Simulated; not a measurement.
# Structure optimisation: hafnium, simple cubic

These are results of DFT, revPBE, plane waves (420 eV) with PAW, scalar-relativistic, not measurements. The PAW files were generated under PBE, with cores re-solved for the functional.

k-point mesh 11×11×11, Fermi-Dirac smearing 0.1 eV, no spin polarisation. Cell and atoms relax.

Starting structure:

```cif
data_structure
_symmetry_space_group_name_H-M 'P 1'
_symmetry_Int_Tables_number 1
_cell_length_a 2.8913
_cell_length_b 2.8913
_cell_length_c 2.8913
_cell_angle_alpha 90.000
_cell_angle_beta 90.000
_cell_angle_gamma 90.000
_cell_volume 24.17
loop_
_atom_site_label
_atom_site_type_symbol
_atom_site_fract_x
_atom_site_fract_y
_atom_site_fract_z
_atom_site_occupancy
Hf1 Hf 0.00000 0.00000 0.00000 1
```

Task: The pressure at the start is 3.8 GPa. By how much does the volume change?

Result: From 24.17 to 25.42 Å³ per atom, 5.2 %. The final cell has a = 2.940 Å.

Task: How much energy does the relaxation gain?

Result: 14.4 meV per atom.

Path of the relaxation (the plane waves are chosen anew near the end, which can shift the energy a little):

```
step  E − E(final) (meV/atom)  V (Å³/atom)  P (GPa)  max force (eV/Å)
   0                    14.37       24.171     3.81             0.000
   1                     9.33       26.478    -2.63             0.000
   2                     0.27       25.484    -0.16             0.000
   3                     0.23       25.421     0.01             0.000
   4                     0.00       25.421     0.00             0.000
```

The revPBE relaxation behind this needed 3.3 s (wall time) on 2 threads (processor not recorded). The program was a development build.
